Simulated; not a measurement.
SrZrO3 built on the cubic perovskite prototype was put through the program (plane waves). The cell was relaxed with r2SCAN and then strained (uniaxial -1.0 % along z, other directions held), with the atoms relaxed again with r2SCAN; k points keep the names of the unstrained zone.

The cell:
```
CELL_PARAMETERS angstrom
4.14767 0.00000 0.00000
0.00000 4.14767 0.00000
0.00000 0.00000 4.10619
ATOMIC_POSITIONS crystal
Sr 0.00000 0.00000 0.00000
Zr 0.50000 0.50000 0.50000
O 0.50000 0.50000 0.00000
O 0.50000 0.00000 0.50000
O 0.00000 0.50000 0.50000
```

Output, abridged:
```
scf.n_extra_bands = 5 over 20 filled bands (N_el = 40.0): the run solves 25 bands
Pseudopotential: Sr, paw, valence charge 10, recommended cutoff 420 eV (normal)
Pseudopotential: Zr, paw, valence charge 12, recommended cutoff 420 eV (normal)
Pseudopotential: O, paw, valence charge 6, recommended cutoff 420 eV (normal)
Functional definition: PBE
  parameter kappa = 0.804
  parameter beta = 0.06672455060314922
  exchange = pbe_x(kappa = kappa, mu = beta*pi^2/3)
  correlation = pbe_c(beta = beta)
Crystal: 5 atoms, lattice volume = 70.639 Å³
Basis set: ecut = 420 eV, 1357 PW (Γ)
Symmetry: 16 space group operations
Space group: P4/mmm (ITA 123)
k-points: 40 of 216
preconditioner: auto → Resta (q_TF=auto, 2.482 Å⁻¹)  ε∞=3.6  [insulator: Δε(μ)=3.334 eV  σ=0.020 eV  ℏωp=26.5 eV]
NSCF: frozen V_eff on 4 k-points
SCF converged after 6 iterations
Free energy (F): -9439.129055 eV
Fermi energy:    10.860014 eV
--- Per-component energies (eV) ---
  E_band       = -166.834040
  E_kinetic    = 1110.735378
  E_local      = -2283.129384
  E_nonlocal   = 420.627241
  E_hartree    = 726.258371
  E_xc         = -560.966209
  E_vxc        = -641.410421
  E_paw        = -6121.447519
  E_vpaw       = -226.177044
  E_ewald      = -2731.214421
--- Forces (eV/Å), atoms counted from 1 ---
  atom   1  Sr      0.00000      0.00000      0.00000
  atom   2  Zr      0.00000      0.00000      0.00000
  atom   3  O       0.00000      0.00000      0.00000
  atom   4  O       0.00000      0.00000      0.00000
  atom   5  O       0.00000      0.00000      0.00000
--- Stress (GPa, compression-positive) ---
        3.611372       0.000000       0.000000
        0.000000       3.611372       0.000000
        0.000000       0.000000       6.348978
  P = ⅓ Tr σ = 4.5239 GPa (45.239 kbar)
--- Band table (eV; the first three rows and the last of 40) ---
  k-point 0: bands = […, 8.1397, 8.1397, 8.1738, 8.8814, 8.8814, 8.9123, 12.5234, 12.5660, 12.5660, 13.8223, …]
  k-point 1: bands = […, 7.8819, 7.8819, 7.9892, 8.1004, 8.8201, 8.8201, 12.6219, 13.1936, 13.1936, 14.3702, …]
  k-point 2: bands = […, 7.2409, 7.4630, 7.4630, 7.6634, 8.7578, 8.7578, 12.8476, 14.4593, 14.4593, 15.1984, …]
  k-point 39: bands = […, 5.6864, 5.6864, 5.7582, 9.1523, 9.1695, 9.1695, 15.2993, 15.3449, 15.3449, 16.4585, …]
```

bands.tsv, columns around the gap (it counts bands from 0):
```tsv
# k_distance	band_15	band_16	band_17	band_18	band_19	band_20	band_21	band_22	band_23
# fermi_ev = 10.860014
# [0, 0, 0] at k_distance = 0.000000
# [0, 0.5, 0] at k_distance = 0.757436
# [0.5, 0.5, 0] at k_distance = 1.514872
# [0.5, 0.5, 0.5] at k_distance = 2.279959
# levels_relative_to = fermi_ev
0.000	-2.720	-2.686	-1.979	-1.979	-1.948	1.663	1.706	1.706	2.962
0.757	-3.578	-3.507	-3.345	-2.120	-2.086	2.136	4.213	4.225	4.717
1.515	-4.070	-3.142	-3.142	-2.365	-1.781	4.222	4.222	4.914	4.980
2.280	-5.174	-5.102	-1.708	-1.691	-1.691	4.439	4.485	4.485	5.599
```
In order the rows are Γ, X, M, R.

Question: Which of these blocks stood in the input: relax, gw, phonons, dielectric, magnetization (spin_orbit)?

Answer: None of them. A single point prints forces and stress when the output block asks for them.

Question: Which k mesh was typed?

Answer: 6×6×6, Γ-centred.

Question: How were the bands filled?

Answer: With smearing of width σ = 0.02 eV (Fermi-Dirac in this run).

Command: `dft run input.yaml --threads 2 --pin off --max-ram 20275MiB --backend cpu --events-out ev --progress --plain --runs-dir out`. Wall time 1.7 s on 2 threads of AMD EPYC 7R13 Processor (Zen 3) (shared host), load about 1.4 per core; peak host memory 0.59 GiB.

Calculated for a static, non-magnetic cell.

Spin-orbit coupling is left out.
